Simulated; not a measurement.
Method: DFT PBE, scalar-relativistic, plane waves, PAW. Settings: cutoff 420 eV, Γ-centred meshes spaced at most about 0.3 Å⁻¹, and about 0.25 Å⁻¹ or finer for metals (2π included), Gaussian smearing. No spin polarisation.

Each guess is relaxed in cell and atoms at zero pressure, on a coarse mesh first where it starts far from rest and then on a converged one. The steps can't lower the symmetry of the start, but it can rise. Energies are static (0 K, no zero-point motion).

Two unrelaxed guesses for CsBe3Ag:

A.

Space group Pmmm (No. 47). a = 4.084 Å, b = 4.265 Å, c = 5.780 Å, α = 90.00°, β = 90.00°, γ = 90.00°
```json
{"atom": "Cs", "site": "1h", "symmetry": "mmm", "x": "0.5000", "y": "0.5000", "z": "0.5000"}
{"atom": "Be", "site": "2r", "symmetry": "mm2", "x": "0.0000", "y": "0.5000", "z": "0.3082"}
{"atom": "Be", "site": "1a", "symmetry": "mmm", "x": "0.0000", "y": "0.0000", "z": "0.0000"}
{"atom": "Ag", "site": "1e", "symmetry": "mmm", "x": "0.0000", "y": "0.5000", "z": "0.0000"}
```

B.

Space group Pm-3m (No. 221). a = 4.334 Å, b = 4.334 Å, c = 4.334 Å, α = 90.00°, β = 90.00°, γ = 90.00°
```csv
atom,site,symmetry,x,y,z
Cs,1b,m-3m,0.5000,0.5000,0.5000
Be,3c,4/mm.m,0.0000,0.5000,0.5000
Ag,1a,m-3m,0.0000,0.0000,0.0000
```

Question: Where do they end, and which end is lower?

Answer: A ends lower, by 1.30 eV/atom. A: Pmmm at 20.1 Å³/atom → Pmmm at 38.6 Å³/atom; B: Pm-3m at 16.3 Å³/atom → Pm-3m (antiperovskite type) at 56.3 Å³/atom. Counting all near atoms (those within 1.25 times the shortest distance at each site; a plus sign parts nearer from farther groups), the end of A has Cs 4, Be 2, Ag 4 and the end of B has Cs 6, Be 2, Ag 12+8. End of A. Conventional cell: a = 4.420 Å, b = 6.498 Å, c = 6.721 Å. Cs has 4 Be at 3.52 Å and 2 Cs at 4.42 Å; around Be on a site of symmetry m2m lie 1 Be at 2.10 Å, 1 Ag at 2.20 Å, 2 Be at 3.12 Å and 2 Cs at 3.52 Å; around Ag lie 4 Be at 2.20–2.21 Å; 1 more site not described. End of B. Conventional cell: a = 6.553 Å. Around Cs lie 6 Be at 3.28 Å; around Be lie 2 Cs at 3.28 Å, 4 Ag at 4.63 Å and 8 Be at 4.63 Å; around Ag lie 12 Be at 4.63 Å (long against the sum of covalent radii).

Ends held by symmetry can be saddle points. Neither end is the lowest form computed: that has space group P4/mmm (No. 123) and lies 0.50 eV/atom below the better end. Even the lowest of the cells shown lies +1.12 eV/atom against the elements. Some types were kept out of the candidates beforehand, so the set may lack a known form.
